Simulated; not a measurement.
**YAl₃N₄ (ordering on wurtzite): the band gap by level of theory**

All numbers come from an electronic-structure code. No magnetic order. The prototype was imposed, so other structures may be more stable.

An ordered 8-atom cell of YAl₃N₄ on the wurtzite lattice (P3m1), relaxed with r2SCAN. Space group P3m1 (No. 156), trigonal; conventional cell a = 3.250 Å, c = 10.619 Å, 12.14 Å³ an atom. Al is surrounded by 4 N at 1.89–1.96 Å; Al is surrounded by 4 N at 1.88–1.95 Å; Al is surrounded by 4 N at 1.90–1.95 Å; Y is surrounded by 4 N at 2.12–2.36 Å; N is surrounded by 4 Al at 1.89–1.95 Å; N is surrounded by 1 Al at 1.88 Å and 3 Y at 2.12 Å; N is surrounded by 4 Al at 1.90–1.95 Å; N is surrounded by 3 Al at 1.96 Å and 1 Y at 2.36 Å.

```yaml
crystal:
  lattice:
    - [3.24972, 0.00000, 0.00000]
    - [-1.62486, 2.81434, 0.00000]
    - [0.00000, 0.00000, 10.61924]
  atoms:
    - { symbol: Al, position: [0.33333, 0.66667, 0.02200] }
    - { symbol: Al, position: [0.33333, 0.66667, 0.47829] }
    - { symbol: Al, position: [0.66667, 0.33333, 0.24999] }
    - { symbol: Y, position: [0.66667, 0.33333, 0.74697] }
    - { symbol: N, position: [0.33333, 0.66667, 0.20030] }
    - { symbol: N, position: [0.33333, 0.66667, 0.65497] }
    - { symbol: N, position: [0.66667, 0.33333, 0.42862] }
    - { symbol: N, position: [0.66667, 0.33333, 0.96887] }
```

Relaxed lattice by functional, symmetry kept:
```
functional   k mesh  a (Å)   c (Å)  volume (Å³/atom)
       PBE  12×12×2  3.275  10.671             12.39
    r2SCAN  12×12×2  3.250  10.619             12.14
```

On this one geometry the levels give:
```json
{"level": "PBE", "k mesh": "12×12×4", "gap (eV)": "2.38", "kind": "indirect", "edges": "K → Γ", "least direct gap (eV)": "2.63"}
{"level": "PBE+SOC", "k mesh": "12×12×4", "gap (eV)": "2.38", "kind": "indirect", "edges": "K → Γ", "least direct gap (eV)": "2.59"}
{"level": "r2SCAN", "k mesh": "12×12×4", "gap (eV)": "2.82", "kind": "indirect", "edges": "K → Γ", "least direct gap (eV)": "2.99"}
{"level": "HSE06", "k mesh": "6×6×2", "gap (eV)": "3.45", "kind": "indirect", "edges": "K → Γ", "least direct gap (eV)": "3.70"}
{"level": "PBE0", "k mesh": "6×6×2", "gap (eV)": "4.15", "kind": "indirect", "edges": "K → Γ", "least direct gap (eV)": "4.41"}
```
PBE: smearing of 0.02 eV; the others have fixed occupations.
Wave cutoffs: 420 eV, 500 eV (r2SCAN).

HSE06 gives an indirect gap of 3.45 eV, from K to Γ; the least direct gap is 3.70 eV at K. Spin-orbit coupling changes the PBE gap by -0.003 eV, to 2.38 eV.

r2SCAN covers 41 % of the step from PBE to HSE06, while HSE06 needs about 5 times r2SCAN's rough cost (on a coarser mesh). For gaps to 0.1 eV, spin-orbit coupling (up to 0.03 eV here) can be left out. Among these functionals the gap stays indirect.

r2SCAN (ground state on 9×9×2): The clamped-ion dielectric constant comes out as 5.35 along x and y, 4.91 along z. Born charges, averaged over directions: Al +2.48 to +2.78, Y +3.14, N -3.04 to -2.65 e.

Only the levels marked +SOC include spin-orbit coupling.

Time and hardware: 8 timed runs behind this (inputs of 8 atoms) took 4.7 to 61 s of wall time each (median 19 s), on 4 threads of Intel Xeon Platinum 8488C (Sapphire Rapids). For example: PBE band structure, 4.7 s; r2SCAN single point, 7.4 s; PBE relaxation, 17 s; r2SCAN relaxation, 18 s; HSE06 single point, 40 s; PBE0 single point, 42 s. Launch command: `dft run input.yaml --threads 4 --pin off --max-ram 6451MiB --backend cpu --events-out ev --progress --plain --runs-dir out`. Each time covers all that its run computed. The hosts were shared, so the times are rough. The program was a development build.
